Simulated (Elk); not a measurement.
Band table of Co (fcc type)

```
cell (Å)
  0.0000 1.7207 1.7207
  1.7207 0.0000 1.7207
  1.7207 1.7207 0.0000
atom  nuclear charge  fractional position
  1  27.00  0.0000 0.0000 0.0000
```

The cell is a prototype at a set volume, not relaxed; it needn't be the stable phase.

All numbers are PBE results (scalar-relativistic) from Elk 11.2.3 (with local patches), with a Γ-centred 19×19×19 k mesh, Fermi–Dirac smearing of 0.082 eV, R·Kmax = 7.5, lmax = 8, sphere radii Co 2.12 bohr, no spin polarisation. Methods: all-electron APW+lo with Dirac cores.

This run: fcc structure.

Spin polarisation is left out, though a magnetic state may lie lower. Elk's basis wasn't converged run by run.

Path points, in fractions of the reciprocal vectors: Γ (0.000, 0.000, 0.000), X (0.500, 0.000, 0.500), U (0.625, 0.250, 0.625), K (0.375, 0.375, 0.750), L (0.500, 0.500, 0.500), W (0.500, 0.250, 0.750). The distance column jumps between branches of the path. Levels in eV from the Fermi level; bands 4 to 9, counted from the lowest band of the run. The gap is zero.

```
# k(1/Å) point b4 b5 b6 b7 b8 b9
0.000 Γ -9.33 -1.99 -1.99 -1.99 -0.59 -0.59
0.261 - -9.04 -2.11 -1.89 -1.89 -0.71 -0.55
0.522 - -8.22 -2.46 -1.61 -1.61 -1.01 -0.42
0.782 - -6.99 -2.94 -1.35 -1.16 -1.16 -0.24
1.043 - -5.71 -3.45 -1.33 -0.62 -0.62 -0.04
1.304 - -5.02 -3.89 -0.27 -0.04 -0.04 0.15
1.565 - -4.95 -4.17 0.29 0.42 0.42 1.59
1.826 X -4.98 -4.27 0.34 0.60 0.60 2.70
2.041 - -4.87 -4.20 0.02 0.23 0.56 3.46
2.256 - -4.55 -4.00 -0.89 -0.05 0.44 4.93
2.471 U -4.12 -3.72 -1.68 -0.41 0.25 6.64
3.589 K -4.12 -3.72 -1.68 -0.41 0.25 6.64
3.831 - -3.62 -3.45 -2.34 -0.79 -0.03 5.46
4.073 - -3.78 -2.92 -2.74 -1.07 -0.38 3.18
4.315 - -4.64 -2.88 -2.40 -1.21 -0.76 1.56
4.557 - -5.93 -2.81 -1.97 -1.17 -1.14 0.51
4.800 - -7.27 -2.58 -1.73 -1.48 -1.02 -0.17
5.042 - -8.37 -2.29 -1.75 -1.75 -0.82 -0.50
5.284 - -9.08 -2.07 -1.93 -1.91 -0.65 -0.58
5.526 Γ -9.33 -1.99 -1.99 -1.99 -0.59 -0.59
5.789 - -9.04 -2.08 -1.91 -1.91 -0.62 -0.62
6.053 - -8.20 -2.30 -1.76 -1.76 -0.65 -0.65
6.316 - -6.98 -2.46 -1.73 -1.73 -0.47 -0.47
6.580 - -5.76 -2.17 -1.86 -1.86 -0.10 -0.10
6.843 - -5.14 -1.99 -1.99 -1.09 0.23 0.23
7.107 L -5.01 -2.05 -2.05 -0.28 0.36 0.36
7.322 - -4.87 -2.17 -1.95 -1.00 0.34 1.29
7.537 - -4.50 -2.56 -1.71 -1.67 0.30 2.66
7.752 - -3.98 -3.08 -2.20 -1.27 0.26 4.18
7.967 - -3.52 -3.44 -2.56 -0.88 0.29 5.84
8.183 - -3.81 -3.03 -2.79 -0.71 0.48 7.57
8.398 W -3.91 -2.87 -2.87 -0.72 0.59 8.74
8.626 - -4.11 -3.49 -2.07 -0.51 0.59 6.83
8.854 - -4.52 -3.93 -1.12 -0.11 0.60 5.07
9.082 - -4.85 -4.19 -0.07 0.22 0.60 3.53
9.311 X -4.98 -4.27 0.34 0.60 0.60 2.70
```

Cost: the Elk run behind this took 19 s (wall time) on one thread of Arm Neoverse V1. Launch command: `OMP_NUM_THREADS=1 elk`. The host was shared, so the time is rough.
